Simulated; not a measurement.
Here is an unrelaxed guess for Tb2PbF.

```
CELL_PARAMETERS angstrom
5.87515 0.00000 0.00000
-2.93757 5.08803 0.00000
0.00000 0.00000 3.88793
ATOMIC_POSITIONS crystal
Tb 0.33333 0.66667 0.00000
Tb 0.66667 0.33333 0.00000
Pb 0.00000 0.00000 0.50000
F 0.00000 0.00000 0.00000
```

All numbers below come from an electronic-structure code, DFT PBE, scalar-relativistic, plane waves, PAW, and for the lanthanide a 4f-in-core norm-conserving potential. Cutoff 690 eV; k points 3×3×4 on the computed 4-atom cell (Γ-centred); Gaussian smearing, width 0.10 eV; no spin polarisation.

Energies over the elements count from the elements' standard structures at the same level (F₂ as a molecule), with no fitted energy shifts.

**Question.** How far from equilibrium is it?

**Answer.** The pressure is 9.6 GPa (the mean over three directions, positive in compression), the largest force is 0.00 eV/Å (symmetry fixes the atoms), and the energy is +0.31 eV/atom against the elements. The shortest distance is 1.94 Å.

**Question.** How much does it gain on relaxing, and where does it end?

**Answer.** Relaxing gains about 0.46 eV/atom (the start's value is from the coarse mesh, so the gain is rough) in 15 ionic steps and ends at −0.15 eV/atom on the finer mesh. The symmetry stays P6/mmm (No. 191). The volume per atom grows by 4.2 %, from 29.1 to 30.3 Å³. The shortest distance goes from 1.94 Å (Pb–F) to 2.32 Å (Pb–F). The ratio c/a of the conventional cell changes by a factor of 1.27. Conventional cell: a = 5.495 Å, c = 4.632 Å. Tb has 3 F at 3.17 Å and 3 Tb at 3.17 Å; Pb is surrounded by 2 F at 2.32 Å, 12 Tb at 3.93 Å and 2 Pb at 4.63 Å; around F lie 2 Pb at 2.32 Å and 6 Tb at 3.17 Å.

The last run used a 12×12×10 mesh (in the run's order of axes) for its 4-atom cell and Gaussian smearing of 0.10 eV. Spin–orbit coupling, which can matter for Pb, is left out. An odd number of valence electrons (the lanthanide is held trivalent, its 4f shell in the core) allows no gap without spin; another valence of the lanthanide, a larger cell or a magnetic state could open one. The cell is a metal run without spin; a magnetic state may lie lower. The relaxation can't lower the symmetry of the start. A structure relaxed within its symmetry needn't be a true minimum. Another cell of Tb2PbF relaxed alike, in P4/mmm, lies 0.85 eV/atom lower, so this cell isn't the stable form at this level.

The lanthanide is trivalent by construction, without f bands, f moments or other valences. The reference runs of the other elements, and any phases without the lanthanide, used 420 eV, which shifts energies against them by under 10 meV/atom. The lanthanide's reference is the lowest of its hcp, dhcp and fcc cells.

Wall time of the runs with 4 atoms in the input, where recorded: PBE single point, 5 s; PBE cell relaxation (4 runs), 25 s to 4.2 min each. They ran on one thread of Intel Xeon at 2.7 GHz. Launch command: `dft run input.yaml --threads 1 --pin off --max-ram 2560MiB --backend cpu --events-out ev --progress --plain --runs-dir out`. This isn't a like-for-like benchmark. The hosts were shared with other jobs. The program was a development build.
